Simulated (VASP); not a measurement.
# From one sheet to two: 1T-MgI2 monolayer, part 3 of 9

Aim: relax 1T-MgI2 monolayer, place its levels against the vacuum, then find how two sheets stack and bind.

VASP 6.6.1, plane waves and PAW; the level of theory is named at each step.

So far. Step 2 (Relaxing the monolayer): The run ended after 8 ionic steps, 0.107 eV below its first step, once forces and stress met EDIFFG = -0.015. Step 3 (A second relaxation): The start already met the threshold, so nothing moved.

## (4) Vacuum level and density of states

Level of this step: r2SCAN with rVV10; plane waves and PAW (Mg, I) (VASP).

A static run writes the electrostatic potential without exchange and correlation (LVHAR), which is flat in the vacuum and gives the level to count from. The dipole correction cancels the field that unlike faces would set up across the vacuum.

File INCAR:

```
SYSTEM = MgI2
PREC = Normal
ENCUT = 350
EDIFF = 1E-06
NELM = 120
ISMEAR = 0
SIGMA = 0.03
LREAL = .FALSE.
ALGO = Normal
METAGGA = R2SCAN
LUSE_VDW = .TRUE.
IVDW_NL = 2
BPARAM = 11.95
CPARAM = 0.0093
LASPH = .TRUE.
NBANDS = 14
LORBIT = 11
LWAVE = .FALSE.
LCHARG = .TRUE.
IDIPOL = 3
LDIPOL = .TRUE.
DIPOL = 0.5 0.5 0.5
LVHAR = .TRUE.
LVACPOTAV = .TRUE.
NEDOS = 1500
LELF = .TRUE.
```

File POSCAR:

```
MgI2
1.0
    4.1565879362      0.0000000000      0.0000000000
   -2.0782939681      3.5997107458      0.0000000000
    0.0000000000      0.0000000000     22.0000000000
Mg I
1 2
Direct
    0.0000000000      0.0000000000      0.5000000000
    0.3333333333      0.6666666667      0.4241456073
    0.6666666667      0.3333333333      0.5758543927
```

File KPOINTS:

```
Automatic mesh
0
Gamma
9 9 1
0 0 0
```

File KPOINTS_OPT:

```
Line mode
14
Line-mode
Reciprocal
  0.00000000   0.00000000   0.00000000 GAMMA
  0.50000000   0.00000000   0.00000000 M

  0.50000000   0.00000000   0.00000000 M
  0.33333333   0.33333333   0.00000000 K

  0.33333333   0.33333333   0.00000000 K
  0.00000000   0.00000000   0.00000000 GAMMA
```

The projector-augmented-wave data sets are Mg and I (PBE family, release 64).

Started as:

```console
$ mpirun -np 4 vasp_std
```

Output:

```text
[banner, memory and clock lines left out]
running    4 mpi-ranks, on    1 nodes
 distrk:  each k-point on    4 cores,    1 groups
 distr:  one band on    1 cores,    4 groups

 POSCAR found type information on POSCAR MgI
 POSCAR found :  2 types and       3 ions
 [... a notice as in an earlier step ...]

 [... a notice as in an earlier step ...]

 LDA part: xc-table for (None), standard interpolation
|                                                                             |
|           W    W    AA    RRRRR   N    N  II  N    N   GGGG   !!!           |
|           W    W   A  A   R    R  NN   N  II  NN   N  G    G  !!!           |
|           W    W  A    A  R    R  N N  N  II  N N  N  G       !!!           |
|           W WW W  AAAAAA  RRRRR   N  N N  II  N  N N  G  GGG   !            |
|           WW  WW  A    A  R   R   N   NN  II  N   NN  G    G                |
|           W    W  A    A  R    R  N    N  II  N    N   GGGG   !!!           |
|                                                                             |
|     The number of bands has been changed from the values supplied in        |
|     The orbitals not found in the WAVECAR file will be initialized with     |
|     random numbers, which is usually adequate. For correlated               |
|     calculations, however, you should redo the groundstate calculation.     |
|     I found NBANDS = 14. Now, NBANDS = 16.                                  |
|                                                                             |

 POSCAR, INCAR and KPOINTS ok, starting setup
 FFT: planning ... GRIDC
 FFT: planning ... GRID_SOFT
 FFT: planning ... GRID
 WAVECAR not read
 entering main loop
       N       E                     dE             d eps       ncg     rms          rms(c)
Total rVV10 correction in eV:      0.6768364    24.2664470
DAV:   1     0.432478708189E+02    0.43248E+02   -0.36754E+03   384   0.498E+02
DAV:   2    -0.471400729583E+02   -0.90388E+02   -0.82316E+02   648   0.105E+02
DAV:   3    -0.583263759833E+02   -0.11186E+02   -0.11106E+02   504   0.443E+01
DAV:   4    -0.586481765185E+02   -0.32180E+00   -0.32169E+00   552   0.954E+00
DAV:   5    -0.586555885934E+02   -0.74121E-02   -0.74120E-02   576   0.154E+00    0.431E+00
Total rVV10 correction in eV:      0.6843017    24.2665736
DAV:   6    -0.561836734642E+02    0.24719E+01   -0.56086E-01   520   0.450E+00    0.375E+00
Total rVV10 correction in eV:      0.6963619    24.2664300
DAV:   7    -0.561982497571E+02   -0.14576E-01   -0.18600E-01   536   0.220E+00    0.751E-01
Total rVV10 correction in eV:      0.6950124    24.2664301
DAV:   8    -0.561964131272E+02    0.18366E-02   -0.95342E-03   424   0.529E-01    0.612E-01
Total rVV10 correction in eV:      0.6957367    24.2664300
DAV:   9    -0.561971986562E+02   -0.78553E-03   -0.16711E-03   416   0.239E-01    0.771E-02
Total rVV10 correction in eV:      0.6962342    24.2664300
DAV:  10    -0.561970464167E+02    0.15224E-03   -0.40763E-04   416   0.107E-01    0.657E-02
Total rVV10 correction in eV:      0.6965013    24.2664306
DAV:  11    -0.561971258406E+02   -0.79424E-04   -0.66286E-05   528   0.459E-02    0.261E-02
Total rVV10 correction in eV:      0.6965826    24.2664308
DAV:  12    -0.561971452111E+02   -0.19370E-04   -0.32753E-06   528   0.131E-02    0.939E-03
Total rVV10 correction in eV:      0.6966437    24.2664316
DAV:  13    -0.561971954102E+02   -0.50199E-04   -0.36736E-06   520   0.112E-02    0.398E-03
Total rVV10 correction in eV:      0.6966883    24.2664330
DAV:  14    -0.561972393311E+02   -0.43921E-04   -0.21429E-06   528   0.771E-03    0.607E-03
Total rVV10 correction in eV:      0.6967009    24.2664365
DAV:  15    -0.561972793161E+02   -0.39985E-04   -0.30737E-06   512   0.816E-03    0.319E-03
Total rVV10 correction in eV:      0.6966974    24.2664371
DAV:  16    -0.561972824643E+02   -0.31482E-05   -0.14762E-07   432   0.251E-03    0.110E-03
Total rVV10 correction in eV:      0.6966855    24.2664390
DAV:  17    -0.561972859830E+02   -0.35188E-05   -0.27568E-07   416   0.307E-03    0.994E-04
Total rVV10 correction in eV:      0.6966796    24.2664404
DAV:  18    -0.561972866156E+02   -0.63255E-06   -0.10544E-07   440   0.282E-03
|                                                                             |
|           W    W    AA    RRRRR   N    N  II  N    N   GGGG   !!!           |
|           W    W   A  A   R    R  NN   N  II  NN   N  G    G  !!!           |
|           W    W  A    A  R    R  N N  N  II  N N  N  G       !!!           |
|           W WW W  AAAAAA  RRRRR   N  N N  II  N  N N  G  GGG   !            |
|           WW  WW  A    A  R   R   N   NN  II  N   NN  G    G                |
|           W    W  A    A  R    R  N    N  II  N    N   GGGG   !!!           |
|                                                                             |
|     Did not find any points to average over, which means that no vacuum     |
|     field-free region was found. Please increase the size of  your cell     |
|     in the dimension of the dipole correction to obtain accurate            |
|     workfunction values.                                                    |
|                                                                             |

Total rVV10 correction in eV:      0.6966760    24.2664436
Total rVV10 correction in eV:      0.6966758    24.2664437
   1 F= -.56197287E+02 E0= -.56197287E+02  d E =-.917481E-12
 Start KPOINTS_OPT (optional k-point list driver)
k-point batch [1-12\42]
       N       E                     dE             ncg
DAV:   1    -0.355193544506E+03   -0.19801E+04      384
DAV:   2    -0.137789833565E+04   -0.10227E+04      672
DAV:   3    -0.150457666781E+04   -0.12668E+03      496
DAV:   4    -0.150802282308E+04   -0.34462E+01      488
DAV:   5    -0.150810006482E+04   -0.77242E-01      552
DAV:   6    -0.150810215375E+04   -0.20889E-02      560
DAV:   7    -0.150810218417E+04   -0.30421E-04      568
DAV:   8    -0.150810218435E+04   -0.18333E-06      392
[...]
k-point batch [37-42\42]
       N       E                     dE             ncg
DAV:   1     0.155835367064E+04   -0.39177E+03      192
DAV:   2     0.106167119530E+04   -0.49668E+03      288
DAV:   3     0.992311851301E+03   -0.69359E+02      288
DAV:   4     0.990445489537E+03   -0.18664E+01      232
DAV:   5     0.990407292719E+03   -0.38197E-01      312
DAV:   6     0.990406849876E+03   -0.44284E-03      264
DAV:   7     0.990406841135E+03   -0.87407E-05      312
DAV:   8     0.990406841052E+03   -0.83526E-07      176
```

Elapsed: 85 s, on 4 MPI ranks of AMD EPYC 7R43, shared host; peak memory 0.74 GiB.

From OUTCAR (step 4):

```text
The static configuration has the point symmetry D_3d.

 Found     12 irreducible k-points:

   k-points           NKPTS =     12   k-points in BZ     NKDIM =     12   number of bands    NBANDS=     16

   NELECT =      16.0000    total number of electrons

 E-fermi :  -3.9038

 k-point     1 :       0.0000    0.0000    0.0000
  band No.  band energies     occupation
    ...
      4      -4.7066      2.00000
      5      -4.3354      2.00000
      6      -4.3354      2.00000
      7      -4.0377      2.00000
      8      -4.0377      2.00000
      9       0.8350      0.00000
     10       1.5608      0.00000
     11       2.6434      0.00000
     12       2.7110      0.00000
     13       3.2226      0.00000
    ...

 k-point     2 :       0.1111    0.0000    0.0000
  band No.  band energies     occupation
    ...
      4      -4.9531      2.00000
      5      -4.5654      2.00000
      6      -4.4852      2.00000
      7      -4.4197      2.00000
      8      -4.0713      2.00000
      9       1.2252      0.00000
     10       2.0189      0.00000
     11       2.5961      0.00000
     12       2.7699      0.00000
     13       3.0478      0.00000
    ...

  Total       -0.0262082     -0.0262082     -0.0290077     -0.0000000     -0.0000000      0.0000000
  in kB       -0.1275616     -0.1275616     -0.1411876     -0.0000000     -0.0000000      0.0000000
  external PRESSURE =      -0.1321036 kB  Pullay stress =       0.0000000 kB

 POSITION                                       TOTAL-FORCE (eV/Angst)
 -----------------------------------------------------------------------------------
      0.00000      0.00000     11.00000        -0.000000      0.000000      0.000000
     -0.00000      2.39981      9.33120        -0.000000      0.000000      0.002985
      2.07829      1.19990     12.66880         0.000000     -0.000000     -0.002985
 -----------------------------------------------------------------------------------
    total drift:                                0.000000      0.000000     -0.000000

  FREE ENERGIE OF THE ION-ELECTRON SYSTEM (eV)
  ---------------------------------------------------
  free  energy   TOTEN  =       -56.1972866156 eV

  energy  without entropy=      -56.1972866156  energy(sigma->0) =      -56.19728662

 vacuum level on the upper side and lower side of the slab         2.695         2.695

[... 9 parts as in an earlier step ...]

[... 5 further parts left out ...]
```

Numbers from this step:

```
Fermi energy                                      : -3.904 eV
least gap on mesh and path                        : 4.239 eV
least direct gap on mesh and path                 : 4.703 eV
vacuum levels                                     : 2.695, 2.695 eV
ionisation potentials of the upper and lower face : 6.733, 6.733 eV
electron affinities of the upper and lower face   : 2.494, 2.494 eV
```

Electronic bands along the path, in eV, zero at the valence-band top; v1 is the highest filled band, c1 the lowest empty one:

```
          point     v4     v3     v2     v1    c1    c2    c3    c4
              Γ  -0.30  -0.30   0.00   0.00  4.87  5.60  6.69  6.75
0.46 of the way  -1.19  -0.77  -0.53  -0.18  5.26  6.23  6.79  7.27
              M  -1.39  -1.20  -0.72  -0.46  4.24  6.11  6.23  7.21
0.54 of the way  -1.94  -1.52  -0.84  -0.65  4.86  6.93  6.98  7.35
              K  -2.48  -1.96  -0.78  -0.78  5.07  7.11  7.11  8.65
0.54 of the way  -1.60  -0.74  -0.64  -0.40  5.51  6.69  6.78  7.22
              Γ  -0.30  -0.30   0.00   0.00  4.87  5.60  6.69  6.75
```

Of the projections kept (Mg, I), the largest for each band there; the rest of the weight can lie on other orbitals:

```csv
point,v4,v3,v2,v1,c1,c2,c3,c4
Γ,I 0.99,I 0.99,I 0.98,I 0.98,I 0.62,I 0.72,I 0.68,I 1.00
M,I 0.97,I 0.96,I 0.99,I 0.99,Mg 0.54,I 0.79,I 0.86,I 0.71
K,I 0.96,I 0.95,I 0.99,I 0.99,I 0.53,I 0.79,I 0.79,I 0.85
Γ,I 0.99,I 0.99,I 0.98,I 0.98,I 0.62,I 0.72,I 0.68,I 1.00
```

Zero at the Fermi level. Planar average of the electrostatic potential against height:

| height (Å) | planar average of the electrostatic potential (eV) |
| --- | --- |
| 0.0 | 6.60 |
| 0.5 | 6.60 |
| 1.0 | 6.60 |
| 1.5 | 6.60 |
| 2.0 | 6.60 |
| 2.5 | 6.60 |
| 3.0 | 6.60 |
| 3.5 | 6.60 |
| 4.0 | 6.60 |
| 4.5 | 6.60 |
| 5.0 | 6.60 |
| 5.5 | 6.60 |
| 6.0 | 6.60 |
| 6.5 | 6.59 |
| 7.0 | 6.55 |
| 7.5 | 6.38 |
| 8.0 | 5.57 |
| 8.5 | 1.60 |
| 9.0 | -7.99 |
| 9.5 | -10.4 |
| 10.0 | -3.79 |
| 10.5 | -0.528 |
| 11.0 | -1.3 |
| 11.5 | -0.528 |
| 12.0 | -3.79 |
| 12.5 | -10.4 |
| 13.0 | -7.99 |
| 13.5 | 1.60 |
| 14.0 | 5.57 |
| 14.5 | 6.38 |
| 15.0 | 6.55 |
| 15.5 | 6.59 |
| 16.0 | 6.60 |
| 16.5 | 6.60 |
| 17.0 | 6.60 |
| 17.5 | 6.60 |
| 18.0 | 6.60 |
| 18.5 | 6.60 |
| 19.0 | 6.60 |
| 19.5 | 6.60 |
| 20.0 | 6.60 |
| 20.5 | 6.60 |
| 21.0 | 6.60 |
| 21.5 | 6.60 |

Density of states in the PAW spheres, an atom over height of the layer and energy from the Fermi level.

Ten even steps from '0' (0.00 states/eV) to '9' (1.95 states/eV), each cell a mean:
```
000
000
404
909
505
505
101
101
303
303
101
000
000
000
000
000
000
000
000
000
000
000
```
Columns: height of the layer (Å) from 9.3 to 12.7; rows upwards: energy from the Fermi level (eV) from -7.9 to 0.5.

ELF in the ca plane at fractional y = 0.000, with atoms of Mg within 0.2 Å of it. It is the smooth field of the valence electrons, not physical close to the nuclei.

Ten even steps from '0' (0.00) to '9' (0.83), each cell a mean:
```
00000000000000000000111000011000000000000000
00000000000000000112343201344321000000000000
00000000000000012456776412577765310000000000
00000000000000135789998412689988642000000000
00000000000000247899998412699999863100000000
00000000000000247899998412699999863100000000
00000000000000136899998412689998752100000000
00000000000000013578887412688876421000000000
00000000000000001234555301455542100000000000
00000000000000000001122000122100000000000000
00000000000000000000000000000000000000000000
```
Columns run along c (16.0 Å, from fractional 0.10 to 0.83 of the cell), rows up along a (4.2 Å). Atoms in or near the plane, at fractional coordinates: Mg at (0.50, 0.00).

Valence density in the ca plane at fractional y = 0.000, with atoms of Mg within 0.2 Å of it. It is the smooth field of the valence electrons, not physical close to the nuclei.

Ten even steps from '0' (0.00 e/Å³) to '9' (0.34 e/Å³), each cell a mean:
```
00000000000000000000111100111100000000000000
00000000000000000011222111122211000000000000
00000000000000000123443221234432100000000000
00000000000000000135664322346653200000000000
00000000000000001258986322358985210000000000
00000000000000001258996322368985210000000000
00000000000000000246875322357874200000000000
00000000000000000124554322245542100000000000
00000000000000000012233211233221000000000000
00000000000000000001121100112110000000000000
00000000000000000000111000011100000000000000
```
Columns run along c (16.0 Å, from fractional 0.10 to 0.83 of the cell), rows up along a (4.2 Å). Atoms in or near the plane, at fractional coordinates: Mg at (0.50, 0.00).

The map of layer states is cut here 0.5 eV above the Fermi level, so it leaves out the states above that.

The vacuum level lies 6.73 eV above the highest filled level at the upper face; both faces agree, as the slab has next to no dipole.

The program found no field-free point at its default tolerance, but its printed level agrees with the flat part of the planar average.

(Part 3 of 9 ends here.)

[Lines on the potential files, build, host, timing and source positions are cut from VASP's logs without a mark.]

[Logs are printed without paths, hosts, clocks, repeated set-up lines and the standing remarks that a program may print on its own settings, such as how far it seeks lower states.]

[Hosts, paths, dates, database ids (printed as entryN), source tags and the programs' standing remarks are cut or masked in the printed files.]

[Runs that stopped without an error message from VASP are left out.]

[In band tables of VASP the shares of atoms and orbitals are scaled to a sum of 1 inside the atoms' spheres.]
